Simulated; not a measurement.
# Mg3ZnO4: the cost of one run

Code: an electronic-structure code. PAW datasets, plane waves, zero pressure. (Simulation; spin polarisation is off.)

**1. The structure to begin with**

The symmetry is P4/mmm (No. 123, tetragonal); conventional cell a = 3.026 Å, c = 8.553 Å, 9.79 Å³ an atom. Near Mg stand 6 O at 2.13–2.14 Å; near Mg stand 6 O at 2.11–2.14 Å; near Zn stand 6 O at 2.14–2.16 Å; near O stand 5 Mg at 2.11–2.14 Å and 1 Zn at 2.16 Å; near O stand 2 Mg at 2.13 Å and 4 Zn at 2.14 Å.

Coordinates:

```cif
data_structure
_symmetry_space_group_name_H-M 'P4/mmm'
_symmetry_Int_Tables_number 123
_cell_length_a 3.0262
_cell_length_b 3.0262
_cell_length_c 8.5532
_cell_angle_alpha 90.000
_cell_angle_beta 90.000
_cell_angle_gamma 90.000
_cell_volume 78.33
loop_
_atom_site_label
_atom_site_type_symbol
_atom_site_symmetry_multiplicity
_atom_site_Wyckoff_symbol
_atom_site_fract_x
_atom_site_fract_y
_atom_site_fract_z
_atom_site_occupancy
Mg1 Mg 2 h 0.50000 0.50000 0.75043 1
Mg2 Mg 1 b 0.00000 0.00000 0.50000 1
Zn1 Zn 1 a 0.00000 0.00000 0.00000 1
O1 O 2 g 0.00000 0.00000 0.25308 1
O2 O 1 c 0.50000 0.50000 0.00000 1
O3 O 1 d 0.50000 0.50000 0.50000 1
```

**2. PBE: cell and atoms**

Input file input.yaml:

```yaml
crystal:
  lattice:
    - [3.026189, 0.0, 0.0]
    - [0.0, 3.026189, 0.0]
    - [0.0, 0.0, 8.553236]
  atoms:
    - { symbol: Mg, position: [0.5, 0.5, 0.75043] }
    - { symbol: Mg, position: [0.0, 0.0, 0.5] }
    - { symbol: Mg, position: [0.5, 0.5, 0.24957] }
    - { symbol: Zn, position: [0.0, 0.0, 0.0] }
    - { symbol: O, position: [0.0, 0.0, 0.25308] }
    - { symbol: O, position: [0.5, 0.5, 0.0] }
    - { symbol: O, position: [0.0, 0.0, 0.74692] }
    - { symbol: O, position: [0.5, 0.5, 0.5] }
kpoints:
  mp_grid: { grid: [8, 8, 4] }
hamiltonian:
  xc: pbe
scf:
  occupations: { method: fermi_dirac, width: 0.02 }
relax:
  f_tol: 0.005
  cell: {}
```

On the command line:

```console
dft run input.yaml --threads 4 --pin off --max-ram 5529MiB --backend cpu --events-out ev --progress --plain --runs-dir out
```

Q: Estimate wall time and peak memory on 4 threads of Arm Neoverse V1, shared host.

About 9 s, with a peak of 0.47 GiB.
